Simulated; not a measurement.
All numbers below come from an electronic-structure code, DFT PBE, scalar-relativistic, plane waves, PAW. Settings: cutoff 420 eV, Γ-centred meshes spaced at most about 0.3 Å⁻¹, and about 0.25 Å⁻¹ or finer for metals (2π included), Gaussian smearing. No spin polarisation.

Temperature and zero-point effects are left out.

Two relaxed structures of Tl₃BiO₄:

A.

```
Tl Bi O
1.0
    -3.53252    3.53252    3.53252
     3.53252   -3.53252    3.53252
     3.53252    3.53252   -3.53252
Tl Bi O
3 1 4
Direct
  0.50000 0.50000 0.00000
  0.00000 0.50000 0.50000
  0.50000 0.00000 0.50000
  0.00000 0.00000 0.00000
  0.33291 0.00000 0.00000
  0.00000 0.00000 0.33291
  0.66709 0.66709 0.66709
  0.00000 0.33291 0.00000
```

B.

```
Tl Bi O
1.0
     5.17445    0.00000    0.00000
     0.00000    5.17445    0.00000
     0.00000    0.00000    5.17445
Tl Bi O
3 1 4
Direct
  0.50000 0.50000 0.00000
  0.50000 0.00000 0.50000
  0.00000 0.50000 0.50000
  0.00000 0.00000 0.00000
  0.50000 0.50000 0.50000
  0.00000 0.00000 0.50000
  0.00000 0.50000 0.00000
  0.50000 0.00000 0.00000
```

Question: Which form is favoured at zero pressure, and by what margin per atom?

Answer: A is lower, by 54 meV/atom. A has space group I-43m (No. 217), 22.0 Å³/atom and a gap of 1.25 eV on its mesh; B has Tl and Bi ordered on rock salt sites, space group Pm-3m (No. 221), 17.3 Å³/atom and no gap. Counting O atoms around Bi and Tl (those within 1.25 times the shortest such distance or 1.15 times the sum of covalent radii, 1.27 where that leaves under three; a plus sign parts nearer from farther groups; the shortest distance is added where it exceeds 1.18 times the sum of covalent radii), A has Tl 4+4 from 2.9 Å, Bi 4 and B has Tl 6 from 2.6 Å, Bi 6 from 2.6 Å. The lower one is the more open, so pressure narrows the difference. In A, Tl is surrounded by 4 O at 2.88 Å, 2 Bi at 3.53 Å, 4 Tl at 3.53 Å and 4 O at 3.53 Å; Bi has 4 O at 2.04 Å and 6 Tl at 3.53 Å; around O lie 1 Bi at 2.04 Å, 3 Tl at 2.88 Å, 3 O at 3.33 Å and 3 Tl at 3.53 Å. In B, Tl is surrounded by 6 O at 2.59 Å; Bi has 6 O at 2.59 Å; O on a site of symmetry m-3m is surrounded by 6 Tl at 2.59 Å; 1 more site not described. Both come from invented guesses.

Spin–orbit coupling, which can matter for Bi and Tl, is left out. Kohn–Sham gaps at this level usually fall short of measured ones. The missing spin–orbit coupling can work the other way here. Cells relaxed within their symmetry can be saddle points.
